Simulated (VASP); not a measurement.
## VASP inputs for KH (rocksalt)

INCAR

```
LASPH = .TRUE.
ENCUT = 520
SIGMA = 0.02
ISMEAR = -1
NSW = 0
LREAL = .FALSE.
ISIF = 2
EDIFF = 1E-7
NELM = 120
LWAVE = .FALSE.
IBRION = -1
PREC = Accurate
NBANDS = 12
LCHARG = .FALSE.
GGA = PE
```

KPOINTS

```
KPOINTS created by Atomic Simulation Environment
0
Gamma
8 8 8
0 0 0
```

KPOINTS_OPT

```
special points
6
Reciprocal
0.0000000000 0.0000000000 0.0000000000 1
0.5000000000 0.0000000000 0.5000000000 1
0.5000000000 0.2500000000 0.7500000000 1
0.3750000000 0.3750000000 0.7500000000 1
0.5000000000 0.5000000000 0.5000000000 1
0.6250000000 0.2500000000 0.6250000000 1
```

POSCAR

```
K  H
 1.0000000000000000
     0.0000000000000000    2.8291145075731059    2.8291145075731059
     2.8291145075731059   -0.0000000000000000    2.8291145075731059
     2.8291145075731059    2.8291145075731059    0.0000000000000000
 K   H
   1   1
Cartesian
  0.0000000000000000  0.0000000000000000  0.0000000000000000
  2.8291145075731059  2.8291145075731059  2.8291145075731059
```

VASP ran with the recommended PBE PAW datasets (10 valence electrons in the cell).

**Question.** Predict the results.

**Answer.** gap between bands v and c 3.44 eV; least direct gap 3.44 eV; pressure 0.3 GPa.

Band v is the last that the valence electrons fill when counted band by band, and c is the next. Levels in eV from the top of v:

```
point     v−1      v     c   c+1
    Γ  -12.38  -1.93  7.72  7.72
    X  -12.49  -0.44  5.43  5.45
    W  -12.50  -0.16  5.36  5.36
    K  -12.47  -0.19  5.05  5.39
    L  -12.42   0.00  3.44  7.13
```

Run time: the PBE single point behind this (2 atoms in its input) took 25 s on one MPI rank of Intel Xeon Platinum 8488C. The command was `mpirun -np 1 vasp_std`. The host was shared with other jobs, which can slow a run.
